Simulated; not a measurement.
MoSe2 as a 1T monolayer, relaxed with r2SCAN. The sheet's in-plane cell has a = 3.307 Å, b = 3.307 Å (γ = 120.0°), and its outermost atoms lie 3.37 Å apart along the normal. Mo has 6 Se at 2.55 Å; Se has 3 Mo at 2.55 Å.

```
CELL_PARAMETERS angstrom
3.30722 0.00000 0.00000
-1.65361 2.86414 0.00000
0.00000 0.00000 30.47991
ATOMIC_POSITIONS crystal
Mo 0.00000 0.00000 0.29528
Se 0.33333 0.66667 0.35061
Se 0.66667 0.33333 0.23994
```
Two periodic directions, a and b.

The questions ask for values computed with a PAW code on this geometry. All values are calculated for a non-magnetic cell, which may be hypothetical.

Given (12×12×1 mesh): PBE gives no gap: the lowest nominally empty band dips 0.31 eV below the top of the last filled one (its bottom at K–Γ (0.30 of the way from K), the top at K), so the cell is a metal or semimetal at this level.

(1) Estimate the gap with LDA on 12×12×1.

(2) Estimate the gap with r2SCAN on 12×12×1.

(3) What do these levels agree on?

Results:

(1) LDA gives no gap: the lowest nominally empty band dips 0.31 eV below the top of the last filled one (its bottom at K–Γ (0.30 of the way from K), the top at K), so the cell is a metal or semimetal at this level.

(2) r2SCAN gives no gap: the lowest nominally empty band dips 0.32 eV below the top of the last filled one (its bottom at K–Γ (0.30 of the way from K), the top at K), so the cell is a metal or semimetal at this level.

(3) No level opens a gap, but no hybrid is among them, and semilocal functionals can close a real gap.

Where an edge lies off the special points, it is a point of the mesh or the k point where a search put PBE's edge or least direct gap, reused for the other functionals, whose own edges may lie a little apart.

Cost: 6 timed runs behind this (inputs of 3 atoms) took 4.5 to 11 s of wall time each (median 6.9 s), on 2 threads of AMD EPYC 7R13 (Zen 3), plus one NVIDIA H100 GPU for 3 of the runs. For example: LDA single point, 4.5 s on 2 threads; PBE band structure, 5.5 s on 2 threads; r2SCAN relaxation, 6.3 s on one NVIDIA H100 GPU, with 2 threads; r2SCAN single point, 10 s on 2 threads; PBE relaxation, 11 s on one NVIDIA H100 GPU, with 2 threads. The times give a sense of scale, and aren't a controlled comparison. The hosts were shared with other jobs. The program was a development build.
